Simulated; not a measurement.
Theory: DFT PBE, scalar-relativistic, plane waves, PAW. All cells share a 420 eV cutoff and Γ-centred k meshes spaced at most about 0.3 Å⁻¹ (about 0.25 or finer for metals, 2π included). No spin polarisation.

All energies are static (0 K, no zero-point motion).

**Question.** Which of these relaxed structures of Si₃BTe₂ is the lowest in energy?
1.

```cif
data_structure
_symmetry_space_group_name_H-M 'Pmm2'
_symmetry_Int_Tables_number 25
_cell_length_a 3.5487
_cell_length_b 3.7113
_cell_length_c 11.3046
_cell_angle_alpha 90.000
_cell_angle_beta 90.000
_cell_angle_gamma 90.000
_cell_volume 148.88
loop_
_atom_site_label
_atom_site_type_symbol
_atom_site_symmetry_multiplicity
_atom_site_Wyckoff_symbol
_atom_site_fract_x
_atom_site_fract_y
_atom_site_fract_z
_atom_site_occupancy
Si1 Si 1 c 0.50000 0.00000 0.96847 1
Si2 Si 1 a 0.00000 0.00000 0.83544 1
Si3 Si 1 b 0.00000 0.50000 0.14848 1
B1 B 1 d 0.50000 0.50000 0.05743 1
Te1 Te 1 a 0.00000 0.00000 0.30747 1
Te2 Te 1 b 0.00000 0.50000 0.68271 1
```

2.

```cif
data_structure
_symmetry_space_group_name_H-M 'P4mm'
_symmetry_Int_Tables_number 99
_cell_length_a 3.1323
_cell_length_b 3.1323
_cell_length_c 12.6683
_cell_angle_alpha 90.000
_cell_angle_beta 90.000
_cell_angle_gamma 90.000
_cell_volume 124.29
loop_
_atom_site_label
_atom_site_type_symbol
_atom_site_symmetry_multiplicity
_atom_site_Wyckoff_symbol
_atom_site_fract_x
_atom_site_fract_y
_atom_site_fract_z
_atom_site_occupancy
Si1 Si 1 a 0.00000 0.00000 0.70230 1
Si2 Si 1 a 0.00000 0.00000 0.24367 1
Si3 Si 1 b 0.50000 0.50000 0.78771 1
B1 B 1 b 0.50000 0.50000 0.27636 1
Te1 Te 1 a 0.00000 0.00000 0.03597 1
Te2 Te 1 b 0.50000 0.50000 0.45400 1
```

**Answer.** 1. The other, cell 2, lies 0.49 eV/atom higher. Forms: cell 1 Pmm2; cell 2 P4mm. Counting all near atoms (for each partner element, those within 1.25 times its shortest distance or 1.15 times the sum of covalent radii, where it is the nearest in units of that sum or under 1.3; a plus sign parts groups by distance over the sum of covalent radii; a slash parts the counts of unlike sites): cell 1 has Si 4, B 4, Te 2+4; cell 2 has Si 4/5, B 1+4, Te 5. Cell 1 holds Si–Si chains (shortest 2.33 Å); cell 2 holds Si–Si nets (shortest 2.47 Å). Origin: cell 1, invented, then shaken at random and relaxed again; cell 2, invented. Even the lowest of the cells shown lies +0.05 eV/atom against the elements.

No dispersion correction is applied, so the spacing and binding between layers, chains or molecules are poorly described (Pmm2, P4mm), and this can change margins and order among such cells. These runs have no spin–orbit coupling, which can matter for Te. In Pmm2, P4mm an odd number of electrons in the primitive cell allows no gap without spin; a larger cell or a magnetic state could open one. Cells relaxed within their symmetry can be saddle points. Some types were kept out of the candidates beforehand, so the set may lack a known form.
